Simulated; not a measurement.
# Calculated with an electronic-structure code: ZrIr, relaxation

Input:

```yaml
crystal:
  lattice:
    - [3.13191, 0.0, 0.0]
    - [0.0, 3.13191, 0.0]
    - [0.0, 0.0, 3.13191]
  atoms:
    - { symbol: Ir, position: [0.5, 0.5, 0.5] }
    - { symbol: Zr, position: [0.0, 0.0, 0.0] }
  symmetry: { tolerance: 0.0003 }
kpoints:
  mp_grid: { grid: [8, 8, 8], shift: [0, 0, 0] }
magnetization:
  spin_polarized: false
scf:
  occupations: { method: methfessel_paxton, width: 0.0298 }
  lower_state_search: "off"
hamiltonian:
  pseudopotentials: { kind: paw }
  xc: pbe
basis:
  ecutwfc: 420
  fft_grid_basis: typed
relax:
  max_steps: 80
  cell: { p_target: 5.0 }
output:
  forces: true
  stress: true
  eigenvalues: true
  bader: true
  populations: true
  elf: true
  write_potential: true
  volumetric_format: npy
  dos:
    e_range: [-12, 8]
    de: 0.05
    projected: { site_lists: { Ir: [Ir], Zr: [Zr] } }
checkpoint:
  read: saved_state
```

Run with:

```bash
dft run input.yaml --threads 2 --pin off --max-ram 3584MiB --backend cpu --events-out ev --progress --plain --runs-dir out
```

Origin of the cell: a known structure type with other elements, at an estimated volume, so it need not be a known compound.

The saved state is a converged single point of the same cell.

Steps («new basis» is an SCF on plane waves selected anew at the same cell):

| step | ΔH (meV/atom) | max force component (eV/Å) | P (GPa) | volume (Å³) | SCF iterations | step was |
| --- | --- | --- | --- | --- | --- | --- |
| 1 | 0.0 | 0.000 | 43.33 | 30.72 | 5 | accepted |
| 2 | -235.7 | 0.000 | 3.61 | 35.44 | 6 | accepted |
| 3 | -236.2 | 0.000 | 4.74 | 35.25 | 4 | accepted |
| 4 | -236.2 | 0.000 | 5.00 | 35.20 | 3 | accepted |
| 5 | -237.2 | 0.000 | 5.03 | 35.20 | 5 | new basis |

Before:

Space group Pm-3m (No. 221); the run's cell has a = 3.132 Å, b = 3.132 Å, c = 3.132 Å, α = 90.00°, β = 90.00°, γ = 90.00°. Shortest distances: Ir–Zr 2.71 Å, Ir–Ir 3.13 Å, Zr–Zr 3.13 Å.

After:

Space group Pm-3m (No. 221); the run's cell has a = 3.277 Å, b = 3.277 Å, c = 3.277 Å, α = 90.00°, β = 90.00°, γ = 90.00°. Shortest distances: Ir–Zr 2.84 Å, Ir–Ir 3.28 Å, Zr–Zr 3.28 Å.

```xyz
2
Lattice="3.2774 0.0000 0.0000 0.0000 3.2774 0.0000 0.0000 0.0000 3.2774" Properties=species:S:1:pos:R:3 pbc="T T T"
Ir    1.6387    1.6387    1.6387
Zr    0.0000    0.0000    0.0000
```

```yaml
Enthalpy_lowered_by: 237.2 meV/atom
Volume_change: 14.59 %
Final_pressure: 5.03 GPa
Relaxation_steps_listed: 5
Gap_on_the_mesh: none (metal)
```

Caveats: no moments, though an odd count or open d shells may carry them; no spin-orbit coupling, though heavy elements are present; the relaxation held the start's symmetry, so the end may be a saddle point.

The run took 9.2 s on 2 threads of Arm Neoverse V1, with other jobs on the host, peak memory 0.33 GiB, from a saved density.
